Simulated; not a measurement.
## Formation energy of YbB2 in the AlB2-type structure

Computed with an electronic-structure code (plane waves, PAW, 420 eV cutoff): PBE, scalar-relativistic, no spin polarisation, 12×12×10 k-mesh, Gaussian smearing of 0.05 eV. The datasets are the program's generated set soft_2.

The start was a prototype's sites filled with these elements; the Crystallography Open Database holds the compound in this structure.

The structure is hexagonal, space group P6/mmm (No. 191). Conventional cell: a = 3.229 Å, b = 3.229 Å, c = 3.846 Å, α = 90.00°, β = 90.00°, γ = 120.00°. Around Yb (site symmetry 6/mmm) lie 12 B at 2.68 Å. Around B (site symmetry -6m2) lie 3 B at 1.86 Å. (Neighbours are counted to 15 % beyond the shortest distance.)

The elements were computed in their standard states with the same datasets, cutoff and functional. Absolute energies hang on the potentials; compare differences alone.

Energy of the relaxed cell (3 atoms, smearing extrapolated to zero): -14108.005 eV. Elements, in eV/atom: Yb -13795.026, B -155.914.

**Question.** What is the formation energy?

**Answer.** [-14108.005 − (1 × -13795.026 + 2 × -155.914)] / 3 = -0.38 eV/atom, or -37 kJ per mole of atoms.

The value is for 0 K, without zero-point energy. A negative value shows stability against the elements alone, not against other compounds or structures.

Without a U the 4f levels of Yb lie too near the Fermi level, so their share of the states there, and what hangs on it, is overstated. These numbers lack spin–orbit coupling. Spin polarisation wasn't allowed in this run, so with an open shell this may not be the ground state.

The PBE single point behind this (3 atoms in its input) needed 18 s of wall time on 2 threads of Arm Neoverse V1, with a peak memory of 0.42 GiB. Launch command: `dft run input.yaml --threads 2 --pin off --max-ram 2662MiB --backend cpu --events-out ev --progress --plain --runs-dir out`. The host was shared with other jobs. The program was a development build.
